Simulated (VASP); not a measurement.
VASP 6.6.1 run: CsI

INCAR

```
IBRION = 2
NBANDS = 15
LCHARG = .FALSE.
PREC = Accurate
EDIFF = 1E-7
ISMEAR = -1
LASPH = .TRUE.
SIGMA = 0.02
LWAVE = .FALSE.
NELM = 90
ENCUT = 600
LREAL = .FALSE.
NSW = 40
EDIFFG = -5E-3
ISIF = 7
GGA = PS
```

KPOINTS

```
KPOINTS created by Atomic Simulation Environment
0
Gamma
6 6 6
0 0 0
```

POSCAR

```
Cs I
 1.0000000000000000
    -0.0000000000000000    3.9209930516631659    3.9209930516631659
     3.9209930516631659   -0.0000000000000000    3.9209930516631659
     3.9209930516631659    3.9209930516631659    0.0000000000000000
 Cs  I
   1   1
Cartesian
  0.0000000000000000 -0.0000000000000000  0.0000000000000000
  3.9209930516631659  3.9209930516631659  3.9209930516631659
```

The recommended PBE PAW datasets give the neutral cell 16 valence electrons.

Command

```
mpirun -np 1 vasp_std
```

Task: How does this run end, and what does it give?

Result: It converged. Results: relaxed cell vector lengths 5.407, 5.407, 5.407 Å; relaxed cell volume 111.75 Å³.

OSZICAR

```
N       E                     dE             d eps       ncg     rms          rms(c)
DAV:   1     0.948941466530E+02    0.94894E+02   -0.63042E+03   480   0.951E+02
DAV:   2     0.368353932512E+01   -0.91211E+02   -0.83944E+02   692   0.141E+02
DAV:   3    -0.573870946635E+01   -0.94222E+01   -0.93857E+01   613   0.507E+01
DAV:   4    -0.589005321109E+01   -0.15134E+00   -0.15132E+00   616   0.784E+00
DAV:   5    -0.589149226300E+01   -0.14391E-02   -0.14390E-02   644   0.755E-01    0.140E+00
DAV:   6    -0.575172666316E+01    0.13977E+00   -0.14924E-01   578   0.156E+00    0.953E-01
DAV:   7    -0.573666780257E+01    0.15059E-01   -0.11317E-01   613   0.136E+00    0.589E-01
DAV:   8    -0.574852525317E+01   -0.11857E-01   -0.14494E-02   480   0.613E-01    0.818E-02
DAV:   9    -0.574923804198E+01   -0.71279E-03   -0.14855E-03   627   0.172E-01    0.517E-02
DAV:  10    -0.574950374549E+01   -0.26570E-03   -0.36375E-04   480   0.955E-02    0.399E-02
...
DAV:   2    -0.576832868874E+01    0.15504E-02   -0.18954E-03   480   0.215E-01    0.870E-02
DAV:   3    -0.576789819534E+01    0.43049E-03   -0.12591E-03   480   0.166E-01    0.492E-02
DAV:   4    -0.576789816190E+01    0.33438E-07   -0.14606E-05   611   0.217E-02    0.466E-02
DAV:   5    -0.576789829760E+01   -0.13571E-06   -0.11906E-05   515   0.178E-02    0.898E-03
DAV:   6    -0.576789873222E+01   -0.43462E-06   -0.15605E-06   557   0.617E-03    0.771E-03
DAV:   7    -0.576790041498E+01   -0.16828E-05   -0.91276E-07   517   0.499E-03    0.255E-02
DAV:   8    -0.576789968257E+01    0.73241E-06   -0.99559E-08   394   0.175E-03    0.784E-03
DAV:   9    -0.576789943316E+01    0.24941E-06   -0.35843E-08   275   0.110E-03    0.204E-03
DAV:  10    -0.576789938372E+01    0.49443E-07   -0.83313E-09   247   0.567E-04
   4 F= -.57678994E+01 E0= -.57678994E+01  d E =-.183871E-01
```

| ionic step | ΔE (meV/atom) | volume (Å³) | largest force (eV/Å) | pressure (GPa) | electronic steps |
| --- | --- | --- | --- | --- | --- |
| 1 | 0.0 | 120.56 | 0.000 | -0.62 | 15 |
| 2 | -6.3 | 116.54 | 0.000 | -0.37 | 11 |
| 3 | -9.2 | 112.28 | 0.000 | -0.04 | 11 |
| 4 | -9.2 | 111.75 | 0.000 | 0.00 | 10 |

On sound settings the PBEsol relaxation ends at 111.75 Å³.

Run time: the VASP run behind this (2 atoms in its input) needed 3 min (wall time) on one MPI rank of Intel Xeon Platinum 8488C. The host was shared, so the time is rough.
